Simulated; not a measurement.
Elements on the sites of an ideal bcc lattice, at a guessed lattice constant:

```xyz
16
Lattice="7.2936 0.0000 0.0000 0.0000 7.2936 0.0000 0.0000 0.0000 7.2936" Properties=species:S:1:pos:R:3 pbc="T T T"
Li    0.0000    0.0000    0.0000
Li    1.8234    1.8234    1.8234
Li    3.6468    3.6468    0.0000
Li    1.8234    5.4702    1.8234
Si    0.0000    0.0000    3.6468
Si    0.0000    3.6468    3.6468
Si    5.4702    5.4702    1.8234
Si    5.4702    1.8234    5.4702
Ca    3.6468    0.0000    3.6468
Ca    1.8234    1.8234    5.4702
Ca    3.6468    3.6468    3.6468
Ca    5.4702    5.4702    5.4702
Ga    3.6468    0.0000    0.0000
Ga    0.0000    3.6468    0.0000
Ga    5.4702    1.8234    1.8234
Ga    1.8234    5.4702    5.4702
```

Cell and atoms were relaxed without symmetry on coarser meshes and computed once more. The calculation used DFT PBE, scalar-relativistic, plane waves, PAW.

Cutoff 420 eV; k points 6×5×5 on the computed 16-atom cell (Γ-centred); Gaussian smearing, width 0.10 eV; no spin polarisation.

The relaxation ran on 2×2×2 (shifted) and then 4×3×3 k points with a smearing of 0.1 eV, from sites shaken by 0.02 Å.

**Question.** What does the relaxation give?

**Answer.** A volume of 20.02 Å³/atom and no gap on the mesh. It lies 0.32 eV/atom below the elements' standard states (static lattices, no corrections for gases). The atoms leave their sites by 1.07 Å (root mean square) and 1.66 Å at most, and the cell stretches by up to 21.5 % at fixed volume, so the lattice hasn't survived.

```xyz
16
Lattice="5.8144 0.0332 -0.0056 0.0330 8.3076 -0.0672 -0.0056 -0.0664 6.6326" Properties=species:S:1:pos:R:3 pbc="T T T"
Li    5.5927    0.4503    0.6768
Li    0.8068    2.5823    1.9460
Li    3.8374    3.5496    6.2725
Li    2.9189    5.8439    0.8613
Si    5.0083    0.6841    3.0832
Si    0.7157    4.8999    3.1975
Si    4.9305    6.6263    2.1861
Si    3.6631    1.3335    4.9660
Ca    2.0605    7.7533    2.9464
Ca    0.8138    2.4451    5.1399
Ca    3.7265    3.7620    3.0135
Ca    4.9621    6.7392    5.1899
Ga    1.9932    7.9385    6.0220
Ga    0.3986    4.8454    0.6289
Ga    3.1998    1.4457    1.0072
Ga    2.1325    5.4427    5.1891
```

The final mesh leaves forces up to 0.07 eV/Å and stresses up to 0.4 GPa: the relaxation ran on a coarser mesh, so the cell's shape, its bonds and its energy belong partly to that mesh.

Cost: 2 runs of about 10 core-minutes in all (earlier runs that led there not counted), on Intel Xeon 6975P-C (Granite Rapids) (shared hosts).